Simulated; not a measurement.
## ¹³⁷Ba nuclear quadrupole resonance in BaSi2B2O8

Cell: an entry of the Crystallography Open Database (COD), its atoms then relaxed with PBE in this cell.

Space group Pnma (No. 62); a = 8.1410, b = 8.1760, c = 9.0380 Å.

| site | Wyckoff | site symmetry | x | y | z |
| --- | --- | --- | --- | --- | --- |
| Ba | 4c | .m. | 0.3835 | 0.2500 | 0.0837 |
| Si | 8d | 1 | 0.0715 | 0.9332 | 0.1892 |
| B | 8d | 1 | 0.2693 | 0.0868 | 0.4120 |
| O21 | 8d | 1 | 0.2219 | 0.9513 | 0.0715 |
| O29 | 8d | 1 | 0.1447 | 0.9670 | 0.3548 |
| O37 | 8d | 1 | 0.4293 | 0.0682 | 0.3395 |
| O45 | 4c | .m. | 0.4902 | 0.7500 | 0.3141 |
| O49 | 4c | .m. | 0.2053 | 0.2500 | 0.3793 |

One atom of each set is listed.

The numbers come from a DFT calculation (r2SCAN, plane waves and PAW, scalar-relativistic, 500 eV cutoff, Γ-centred 3×3×3 k-points, Fermi–Dirac smearing 0.02 eV).

¹³⁷Ba: I = 3/2, Q = 236.0 mb (year-2017 value). Static lattice, zero field.

**Question.** At which frequencies do the ¹³⁷Ba NQR lines lie?

**Answer.** For I = 3/2 there is one line, ν = (|C_Q|/2)(1 + η²/3)^½.

| site | atoms | V_zz (10²¹ V/m²) | C_Q (MHz) | η | line frequencies (MHz) |
| --- | --- | --- | --- | --- | --- |
| Ba | 4 | 11.33 | 64.7 | 0.00 | 32.3 |

**Question.** And for 135Ba (I = 3/2, Q = 153.0 mb) on Ba?

**Answer.** C_Q scales with Q to 41.9 MHz, with lines at 21.0 MHz.

The largest force is 0.4 eV/Å, so the atoms aren't at the calculated equilibrium and relaxing them would move these values. Without spin–orbit coupling (the program notes it for Ba) the gradients can shift by some per cent, and by up to a factor of two, as the program warns.

The run took 4.4 min of wall time (4.4 min of CPU time) and 2.5 GiB at its peak, on 1 thread of Arm Neoverse V1 (aarch64; 8 cores open to the job, memory cap 3.0 GiB, no GPU), a shared host with a load of 0.5 a core.
